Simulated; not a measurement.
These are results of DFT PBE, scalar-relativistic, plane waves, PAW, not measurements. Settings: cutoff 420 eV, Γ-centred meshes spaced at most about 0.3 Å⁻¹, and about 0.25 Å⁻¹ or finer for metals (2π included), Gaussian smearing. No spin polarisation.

All energies are static (0 K, no zero-point motion).

Task: Order these relaxed structures of Li3Ge4N by energy, lowest first, with the energy over the lowest of them.
A.

```cif
data_structure
_symmetry_space_group_name_H-M 'P-3m1'
_symmetry_Int_Tables_number 164
_cell_length_a 3.9233
_cell_length_b 3.9233
_cell_length_c 9.9722
_cell_angle_alpha 90.000
_cell_angle_beta 90.000
_cell_angle_gamma 120.000
_cell_volume 132.93
loop_
_atom_site_label
_atom_site_type_symbol
_atom_site_symmetry_multiplicity
_atom_site_Wyckoff_symbol
_atom_site_fract_x
_atom_site_fract_y
_atom_site_fract_z
_atom_site_occupancy
Li1 Li 2 d 0.66667 0.33333 0.95944 1
Li2 Li 1 b 0.00000 0.00000 0.50000 1
Ge1 Ge 2 c 0.00000 0.00000 0.20105 1
Ge2 Ge 2 d 0.66667 0.33333 0.30799 1
N1 N 1 a 0.00000 0.00000 0.00000 1
```

B.

```cif
data_structure
_symmetry_space_group_name_H-M 'Cm'
_symmetry_Int_Tables_number 8
_cell_length_a 14.1646
_cell_length_b 2.9731
_cell_length_c 7.0063
_cell_angle_alpha 90.000
_cell_angle_beta 104.495
_cell_angle_gamma 90.000
_cell_volume 285.66
loop_
_atom_site_label
_atom_site_type_symbol
_atom_site_symmetry_multiplicity
_atom_site_Wyckoff_symbol
_atom_site_fract_x
_atom_site_fract_y
_atom_site_fract_z
_atom_site_occupancy
Li1 Li 2 a 0.61568 0.00000 0.48375 1
Li2 Li 2 a 0.57197 0.50000 0.86017 1
Li3 Li 2 a 0.80866 0.00000 0.99794 1
Ge1 Ge 2 a 0.50507 0.50000 0.17736 1
Ge2 Ge 2 a 0.70163 0.50000 0.23253 1
Ge3 Ge 2 a 0.79796 0.00000 0.56450 1
Ge4 Ge 2 a 0.96731 0.00000 0.51797 1
N1 N 2 a 0.53173 0.00000 0.66579 1
```

C.

```cif
data_structure
_symmetry_space_group_name_H-M 'Pm'
_symmetry_Int_Tables_number 6
_cell_length_a 6.6716
_cell_length_b 3.1210
_cell_length_c 6.9276
_cell_angle_alpha 90.000
_cell_angle_beta 95.336
_cell_angle_gamma 90.000
_cell_volume 143.62
loop_
_atom_site_label
_atom_site_type_symbol
_atom_site_symmetry_multiplicity
_atom_site_Wyckoff_symbol
_atom_site_fract_x
_atom_site_fract_y
_atom_site_fract_z
_atom_site_occupancy
Li1 Li 1 b 0.81049 0.50000 0.76133 1
Li2 Li 1 a 0.43901 0.00000 0.68769 1
Li3 Li 1 a 0.06593 0.00000 0.15439 1
Ge1 Ge 1 b 0.30552 0.50000 0.37465 1
Ge2 Ge 1 b 0.37467 0.50000 0.00834 1
Ge3 Ge 1 a 0.75046 0.00000 0.44333 1
Ge4 Ge 1 a 0.68097 0.00000 0.06156 1
N1 N 1 b 0.57297 0.50000 0.50872 1
```

Result: A (0 meV/atom), B (37 meV/atom), C (49 meV/atom). Forms: A P-3m1; B Cm; C Pm. Counting Ge or Li atoms around N (for each partner element, those within 1.25 times its shortest distance or 1.15 times the sum of covalent radii, where it is the nearest in units of that sum or under 1.3): A has N 8; B has N 5; C has N 6. A holds Ge–Ge nets (shortest 2.50 Å); B holds Ge–Ge units of three or more atoms (shortest 2.50 Å); C holds Ge–Ge chains (shortest 2.57 Å). All come from invented guesses. The lowest form computed isn't among them: it has space group P3m1 (No. 156), 16.6 Å³/atom and lies 73 meV/atom below the best shown.

The k mesh leaves some 4 meV/atom of noise in the energy of each metallic cell. Cells relaxed within their symmetry can be saddle points. Some structure types and database cells were kept out of the candidates from the start, so a known form may be missing.
